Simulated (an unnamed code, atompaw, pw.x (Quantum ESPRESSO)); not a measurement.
# From atom to crystal: PAW (atompaw) potential for titanium (Ti)

atompaw 4.2.0.5 input, output lines left out:

```
Ti 22
GGA-PBESOL scalarrelativistic loggrid 1500 logderivrange -5 5 251
4 4 3 0 0 0
4 1 0
3 2 2
0 0 0
c
c
c
v
c
v
v
v
3
2.90 2.10 2.28 1.80
y
4.5
n
n
y
4.9
n
y
0.05
n
bloechl sinc
4 0 troulliermartins
```

Atomic tests: cutoffs needed: 25 Ry and 30 Ry (the cutoffs (Ry, on a coarse ladder) from which the occupation-weighted sum of valence levels, in a spherical-Bessel basis at the reference potential, stays within 10 and 1 mRy of its value at 400 Ry); ghost test: no extra level below or beside the all-electron valence levels (s, p, d, f tested) (spherical-Bessel basis up to 400 Ry, 20 bohr box); lowest eigenvalue of the overlap operator: 0.42 (s channel).

Crystal test: bcc Ti in pw.x 7.5, no spin, 14³ k-points, Fermi–Dirac smearing 0.01 Ry, cutoffs 40/400 Ry. The reference is all-electron LAPW (unnamed code) with the same functional, mesh and smearing; V0 and B0 come from Birch–Murnaghan fits to the pressures at five volumes. Errors are pseudo minus all-electron; Δ is the rms difference of the E(V) curves that follow from these fits, minima aligned, over ±6 % about the mean V0. Mesh and smearing are coarse, so the numbers serve the comparison and aren't converged zero-temperature values; the lattice is a test structure that the element need not adopt.

All-electron: a0 = 3.218 Å (V0 = 16.66 Å³/atom), B0 = 110.7 GPa.

**Question.** How far does the potential miss the all-electron equation of state?

**Answer.** mean pressure error (GPa): -4.24; a0 (Å): 3.174; a0 error (%): -1.35; B0 error (%): -0.5; Δ (meV/atom): 16.1. The largest radius (2.90 bohr) exceeds half the bond length (2.63 bohr), so the spheres overlap, which is one possible source of error among others. This is a poor potential for the solid.

| V (Å³/atom) | P all-electron (GPa) | P pseudo (GPa) |
| --- | --- | --- |
| 15.812 | 6.28 | 1.28 |
| 16.228 | 3.02 | -1.56 |
| 16.644 | 0.09 | -4.12 |
| 17.060 | -2.55 | -6.42 |
| 17.476 | -4.91 | -8.47 |

**Question.** At the middle volume, how do free energy and pressure move when the wave cutoff is lowered (ecutrho held at 400 Ry)?

**Answer.**

| cutoff (Ry) | shift of F (meV/atom) | shift of P (GPa) |
| --- | --- | --- |
| 18 | +1331.0 | -63.91 |
| 24 | +87.8 | -6.31 |
| 32 | +2.4 | -0.02 |

The run at the middle volume (104 k-points, 8 iterations) took about 24 s on one core of a shared host (Intel(R) Xeon(R) Platinum 8124M CPU @ 3.00GHz, 72 threads, 138 GiB, load 17).
